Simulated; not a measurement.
**HfB5: from a guess to a relaxed structure**

Theory: DFT PBE, scalar-relativistic, plane waves, PAW. Cutoff 420 eV, Gaussian smearing, Γ-centred meshes. Cell and atoms relax first on a coarse mesh and then on a finer one. In between, the cell is made exact in the group found at 0.06 Å. In metals the finer mesh still leaves noise of several meV/atom or more. The steps can't lower the symmetry of their start. No spin polarisation.

The cell of HfB5 is invented: random cell by space group and Wyckoff sites (F-43m, No. 216). Lengths were set from tabulated atomic sizes, so they are only a guess.

```xyz
6
Lattice="0.0000 3.2148 3.2148 3.2148 0.0000 3.2148 3.2148 3.2148 0.0000" Properties=species:S:1:pos:R:3 pbc="T T T"
Hf    4.8222    4.8222    4.8222
B     1.6074    1.6074    1.6074
B     3.8110    3.8110    3.8110
B     2.6187    2.6187    3.8110
B     2.6187    3.8110    2.6187
B     3.8110    2.6187    2.6187
```

The zero of energy is the elements' standard structures at the same level; no fitted shifts are applied.

Q: Which structure results?

A: The symmetry stays F-43m (No. 216). The volume per atom grows by 72.9 %, from 11.1 to 19.2 Å³. The shortest distance goes from 1.69 Å (B–B) to 1.73 Å (B–B). The energy falls by about 1.6 eV/atom (the start's value is from the coarse mesh). The end is written in a standard setting, so origin, axes and order of atoms can differ from the start's. Conventional cell: a = 7.717 Å. Hf has 4 B at 2.28 Å; around B on a site of symmetry -43m lie 12 B at 3.15 Å (long contacts); B on a site of symmetry 3m has 3 B at 1.73 Å, 1 Hf at 2.28 Å and 3 B at 3.15 Å.

```
Hf B
1.0
     0.00000    3.85872    3.85872
     3.85872    0.00000    3.85872
     3.85872    3.85872    0.00000
Hf B
1 5
Direct
  0.75000 0.75000 0.75000
  0.25000 0.25000 0.25000
  0.26282 0.57906 0.57906
  0.57906 0.26282 0.57906
  0.57906 0.57906 0.26282
  0.57906 0.57906 0.57906
```

Q: How does it come out in energy, and is it a metal?

A: The formation energy is +1.91 eV/atom and the gap on the 8×8×8 mesh of the 6-atom cell is 0 eV (a metal).

A positive value: parting into the elements would lower its energy.

The last run used Gaussian smearing of 0.10 eV. Spin–orbit coupling, which can matter for Hf, is left out. The cell is a metal run without spin; a magnetic state may lie lower. Symmetry constrained the relaxation, so the result can be a saddle point. Another cell of HfB5 relaxed alike, in P-6m2, lies 2.03 eV/atom lower, so this cell isn't the stable form at this level.

Wall times with 6 atoms in the input, where recorded: PBE single point, 2.6 s; PBE cell relaxation (3 runs), 23 to 46 s each. They ran on one thread of Intel Xeon Platinum 8488C (Sapphire Rapids). Launch command: `dft run input.yaml --threads 1 --pin off --max-ram 2560MiB --backend cpu --events-out ev --progress --plain --runs-dir out`. This isn't a like-for-like benchmark. The hosts were shared with other jobs. The program was a development build.
